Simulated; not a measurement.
Computed with DFT PBE, scalar-relativistic, plane waves, PAW, and for the lanthanide a 4f-in-core norm-conserving potential. All cells share a 660 eV cutoff and Γ-centred k meshes spaced at most about 0.3 Å⁻¹ (about 0.25 or finer for metals, 2π included). No spin polarisation.

Each guess is relaxed in cell and atoms at zero pressure, on a coarse mesh first where it starts far from rest and then on a converged one. The steps can't lower the symmetry of the start, but it can rise. Energies are static (0 K, no zero-point motion).

Two unrelaxed guesses for Pr3BeSb:

A.

```xyz
10
Lattice="6.8150 0.0000 0.0000 -3.4075 5.9020 0.0000 0.0000 0.0000 5.7101" Properties=species:S:1:pos:R:3 pbc="T T T"
Pr    3.4075    4.2128    1.4275
Pr   -1.9447    5.0574    4.2826
Pr    1.4628    0.8446    1.4275
Pr    0.0000    1.6891    4.2826
Pr    5.3522    0.8446    1.4275
Pr    1.9447    5.0574    4.2826
Be    0.0000    0.0000    0.0000
Be    0.0000    0.0000    2.8551
Sb    0.0000    3.9347    4.2826
Sb    3.4075    1.9673    1.4275
```

B.

```xyz
5
Lattice="4.6808 0.0000 0.0000 0.0000 4.6808 0.0000 0.0000 0.0000 4.6808" Properties=species:S:1:pos:R:3 pbc="T T T"
Pr    2.3404    2.3404    0.0000
Pr    0.0000    2.3404    2.3404
Pr    2.3404    0.0000    2.3404
Be    2.3404    2.3404    2.3404
Sb    0.0000    0.0000    0.0000
```

**Question.** Do they relax into the same structure? If not, which is lower?

**Answer.** No. B ends lower, by 0.57 eV/atom. A: P6_3/mmc at 23.0 Å³/atom → P6_3/mmc at 50.5 Å³/atom; B: Pm-3m at 20.5 Å³/atom → Pm-3m (antiperovskite type) at 30.4 Å³/atom. Counting Be or Pr atoms around Sb (for each partner element, those within 1.25 times its shortest distance or 1.15 times the sum of covalent radii, where it is the nearest in units of that sum or under 1.3), the end of A has Sb 3 and the end of B has Sb 12. End of A. Conventional cell: a = 9.155 Å, c = 6.963 Å. Around Pr lie 2 Be at 2.84 Å, 1 Sb at 3.05 Å, 2 Pr at 3.88 Å and 4 Pr at 4.14 Å; Be is surrounded by 6 Pr at 2.84 Å and 2 Be at 3.48 Å; Sb has 3 Pr at 3.05 Å. End of B. Conventional cell: a = 5.334 Å. Pr is surrounded by 2 Be at 2.67 Å, 4 Sb at 3.77 Å and 8 Pr at 3.77 Å; around Be lie 6 Pr at 2.67 Å; around Sb lie 12 Pr at 3.77 Å.

Ends held by symmetry can be saddle points. These runs have no spin–orbit coupling, which can matter for Sb.

The lanthanide is trivalent by construction, without f bands, f moments or other valences.
